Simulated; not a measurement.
## Two states of KVF$_{3}$

```
V F K
1.0
     4.21396   -0.00430    0.02719
    -0.00430    4.31118    0.04821
     0.02719    0.04821    4.13985
V F K
1 3 1
Direct
  0.49870 0.48383 0.48772
  0.51022 0.50191 0.05613
  0.02297 0.49295 0.54272
  0.45048 0.05339 0.52446
  0.01842 0.01702 0.96706
```

Single point with PBE, with U_eff = 4.12 eV on V d (all-electron-ortho-atomic projectors). Cutoff 420 eV, PAW datasets, 4×4×4 (shifted by 0.5, 0, 0.5 steps) k mesh, fermi-dirac filling (width 0.1 eV).

State A: no moments (no spin polarisation). State B: V1 up (collinear spin).

Which state is lower, and how do they differ?

State B is lower by 617.3 meV an atom at zero smearing; in free energy at this smearing B lies -608.2 meV an atom from A.

```json
{"state": "A", "free energy (meV/atom)": "608.2", "largest moment in a small sphere (μB)": "0.00", "net moment (μB/cell)": "0.00", "gap on mesh (eV)": "metal", "pressure (GPa)": "7.9", "largest force (eV/Å)": "4.73"}
{"state": "B", "free energy (meV/atom)": "0.0", "largest moment in a small sphere (μB)": "1.96", "net moment (μB/cell)": "3.00", "gap on mesh (eV)": "2.57", "pressure (GPa)": "9.6", "largest force (eV/Å)": "5.68"}
```

Origin: a strained cell with displaced atoms, so it need not be a known compound. Caveats: an odd or shifted mesh can miss the band edges, so this level's true gap may be smaller; atoms or cell far from equilibrium; odd electron count without spin polarisation, so a magnetic state may lie lower; the k mesh is coarse if the cell is a metal.

Of two timed runs behind this (inputs of 5 atoms), the shorter took 15 s of wall time and the longer 53 s, on one thread (processor not recorded). The program was a development build.
